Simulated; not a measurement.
Method: DFT PBE, scalar-relativistic, plane waves, PAW. Settings: cutoff 420 eV, Γ-centred meshes spaced at most about 0.3 Å⁻¹, and about 0.25 Å⁻¹ or finer for metals (2π included), Gaussian smearing. No spin polarisation.

Temperature and zero-point effects are left out.

Two forms of Hf4Te were relaxed alike.

A.

```
Hf Te
1.0
     3.41617    0.00000    0.00000
    -1.70808    2.95849    0.00000
     0.00000    0.00000   11.55037
Hf Te
4 1
Direct
  0.66667 0.33333 0.81034
  0.33333 0.66667 0.18966
  0.66667 0.33333 0.39192
  0.33333 0.66667 0.60808
  0.00000 0.00000 0.00000
```

B.

```
Hf Te
1.0
     6.53983    0.00000    0.00000
     0.00000    6.53983    0.00000
     0.00000    0.00000    5.51146
Hf Te
8 2
Direct
  0.65245 0.84755 0.27643
  0.84755 0.34755 0.27643
  0.15245 0.34755 0.72357
  0.84755 0.65245 0.72357
  0.65245 0.15245 0.72357
  0.34755 0.84755 0.72357
  0.34755 0.15245 0.27643
  0.15245 0.65245 0.27643
  0.50000 0.50000 0.00000
  0.00000 0.00000 0.00000
```

**Question.** Which would you expect to be lower, and how large is the difference?

**Answer.** B is lower, by 16 meV/atom. A has space group P-3m1 (No. 164), 23.3 Å³/atom and no gap on its mesh; B has space group P4/nbm (No. 125), 23.6 Å³/atom and no gap. Counting Hf atoms around Te (those within 1.25 times the shortest such distance or 1.15 times the sum of covalent radii), A has Te 6 and B has Te 8. Both come from invented guesses. The lowest form computed isn't among them: it has space group P4/nmm (No. 129), 24.3 Å³/atom and lies 97 meV/atom below the best shown.

The k mesh leaves some 4 meV/atom of noise in the energy of each metallic cell. Spin–orbit coupling, which can matter for Hf and Te, is left out. Cells relaxed within their symmetry can be saddle points. Some candidate types were left out of the draw beforehand, so a known form may be missing.
